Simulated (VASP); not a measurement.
Wanted: the native input for a VASP 6.6.1 run.

```
Task                   : single point
Functional             : rev-vdW-DF2
Potentials or basis    : VASP PAW PBE potentials, release 64 (W_sv, H)
Cutoff                 : 400 eV
k mesh                 : 4 × 4 × 1
Occupations            : methfessel-paxton, width 0.1 eV
Spin                   : no spin polarisation
Further INCAR settings : LREAL = Auto; ALGO = Fast; EDIFF = 1e-07; ISYM = 0
```

The structure of H2W45 lies in POSCAR:

```
H2W45
1.0
    9.4800000000      0.0000000000      0.0000000000
    0.0000000000      9.4800000000      0.0000000000
    0.0000000000      0.0000000000     22.8200000000
W H
45 2
Direct
    0.0000000000      0.0000000000      0.1096000000
    0.3333000000      0.0000000000      0.1096000000
    0.6667000000      0.0000000000      0.1096000000
    0.0000000000      0.3333000000      0.1096000000
    0.3333000000      0.3333000000      0.1096000000
    0.6667000000      0.3333000000      0.1096000000
    0.0000000000      0.6667000000      0.1096000000
    0.3333000000      0.6667000000      0.1096000000
    0.6667000000      0.6667000000      0.1096000000
    0.1667000000      0.1667000000      0.1788000000
    0.5000000000      0.1667000000      0.1788000000
    0.8333000000      0.1667000000      0.1788000000
    0.1667000000      0.5000000000      0.1788000000
    0.5000000000      0.5000000000      0.1788000000
    0.8333000000      0.5000000000      0.1788000000
    0.1667000000      0.8333000000      0.1788000000
    0.5000000000      0.8333000000      0.1788000000
    0.8333000000      0.8333000000      0.1788000000
    0.0000000000      0.9993000000      0.2484000000
    0.3337000000      0.0003000000      0.2481000000
    0.6663000000      0.0002000000      0.2455000000
    0.0000000000      0.3333000000      0.2481000000
    0.3332000000      0.3335000000      0.2457000000
    0.6663000000      0.3330000000      0.2481000000
    0.9997000000      0.6669000000      0.2453000000
    0.3333000000      0.6667000000      0.2481000000
    0.6673000000      0.6667000000      0.2484000000
    0.1704000000      0.1702000000      0.3171000000
    0.4991000000      0.1676000000      0.3211000000
    0.8293000000      0.1625000000      0.3170000000
    0.1657000000      0.5010000000      0.3198000000
    0.4965000000      0.4964000000      0.3171000000
    0.8375000000      0.5021000000      0.3177000000
    0.1647000000      0.8292000000      0.3177000000
    0.5041000000      0.8372000000      0.3171000000
    0.8336000000      0.8330000000      0.3212000000
    0.0258000000      0.0198000000      0.3861000000
    0.3112000000      0.9814000000      0.3858000000
    0.6641000000      0.0029000000      0.3807000000
    0.9820000000      0.3060000000      0.3835000000
    0.3278000000      0.3388000000      0.3803000000
    0.6854000000      0.3555000000      0.3858000000
    0.9975000000      0.6690000000      0.3810000000
    0.3602000000      0.6844000000      0.3835000000
    0.6470000000      0.6408000000      0.3861000000
    0.1681000000      0.9944000000      0.4436000000
    0.6713000000      0.4982000000      0.4436000000
```

The cell was built by a generator and needn't be a form met in nature.

These files were run (other wordings do the same):

INCAR

```
AGGAC = 0.0 ; ALGO = Fast
EDIFF = 1E-7 ; ENCUT = 400
GGA = MK ; ISIF = 2
ISMEAR = 1 ; ISYM = 0
LASPH = True ; LCHARG = False
LREAL = Auto ; LUSE_VDW = True
LWAVE = False ; NELM = 100
PARAM1 = 0.1234 ; PARAM2 = 0.711357
PREC = Accurate ; SIGMA = 0.1
ZAB_VDW = -1.8867
```

KPOINTS

```
k-points
0
Gamma
  4 4 1
```

Potentials or basis: VASP PAW PBE potentials, release 64 (W_sv, H).

Run with:

```console
$ cat potpaw_PBE.64/W_sv/POTCAR potpaw_PBE.64/H/POTCAR > POTCAR
$ mpirun -np 8 vasp_std > vasp.out
```

Results of the run:

```yaml
Largest_force: 1.452 eV/Å
Band_gap_on_the_k_mesh: none (metal or under the smearing width)
```

Caveat: the PAW data sets were made with another functional, which shifts forces and pressure a little.

It took 32 min on 8 MPI ranks on AMD EPYC 9R45 (Zen 5), with other jobs on the host, peak memory 0.98 GiB a rank.
